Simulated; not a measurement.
# SnSb2Te4: a listed cell, distorted in several ways

Method: DFT PBE, scalar-relativistic, plane waves, PAW.

## (1) The system as given

The structure is trigonal, space group R-3m (No. 166). Conventional cell: a = 4.310 Å, b = 4.310 Å, c = 41.700 Å, α = 90.00°, β = 90.00°, γ = 120.00°. Around Sn (site symmetry -3m) lie 6 Te at 3.23 Å. Around Sb (site symmetry 3m) lie 6 Te at 3.18 to 3.23 Å. Te (site symmetry 3m) has 3 Te at 3.03 Å and 3 Sb at 3.18 Å as nearest neighbours. Te (site symmetry 3m) is surrounded by 3 Sn at 3.23 Å and 3 Sb at 3.23 Å.

Structure file:

```cif
data_structure
_symmetry_space_group_name_H-M 'R-3m:H'
_symmetry_Int_Tables_number 166
_cell_length_a 4.3100
_cell_length_b 4.3100
_cell_length_c 41.7000
_cell_angle_alpha 90.000
_cell_angle_beta 90.000
_cell_angle_gamma 120.000
_cell_volume 670.84
loop_
_atom_site_label
_atom_site_type_symbol
_atom_site_symmetry_multiplicity
_atom_site_Wyckoff_symbol
_atom_site_fract_x
_atom_site_fract_y
_atom_site_fract_z
_atom_site_occupancy
Sn1 Sn 3 a 0.00000 0.00000 0.00000 1
Sb1 Sb 6 c 0.66667 0.33333 0.76533 1
Te1 Te 6 c 0.33333 0.66667 0.81267 1
Te2 Te 6 c 0.33333 0.66667 0.95067 1
```

The structure comes from the Crystallography Open Database.

(A quick probe on a coarse mesh, which set the mesh and smearing, is not shown.)

## (3) The listed cell as it stands

File input.yaml:

```yaml
crystal:
  lattice:
    - [2.155, 1.2441898301, 13.9]
    - [-2.155, 1.2441898301, 13.9]
    - [0.0, -2.4883796602, 13.9]
  atoms:
    - { symbol: Sn, position: [0.0, 0.0, 0.0] }
    - { symbol: Sb, position: [0.432, 0.432, 0.432] }
    - { symbol: Sb, position: [0.568, 0.568, 0.568] }
    - { symbol: Te, position: [0.146, 0.146, 0.146] }
    - { symbol: Te, position: [0.854, 0.854, 0.854] }
    - { symbol: Te, position: [0.284, 0.284, 0.284] }
    - { symbol: Te, position: [0.716, 0.716, 0.716] }
basis:
  ecutwfc: 420
kpoints:
  mp_grid: { grid: [12, 12, 12] }
hamiltonian:
  xc: pbe
scf:
  occupations: { method: gaussian, width: 0.1 }
output:
  forces: true
  stress: true
  eigenvalues: true
  populations: true
```

On the command line:

```bash
dft run input.yaml --threads 1 --pin off --max-ram 2560MiB --backend cpu --events-out ev --progress --plain --runs-dir out
```

**Question.** How long does this run take on 1 thread of Arm Neoverse V2, shared host, and how much memory does it need?

About 2.7 min, with a peak of 1.7 GiB.
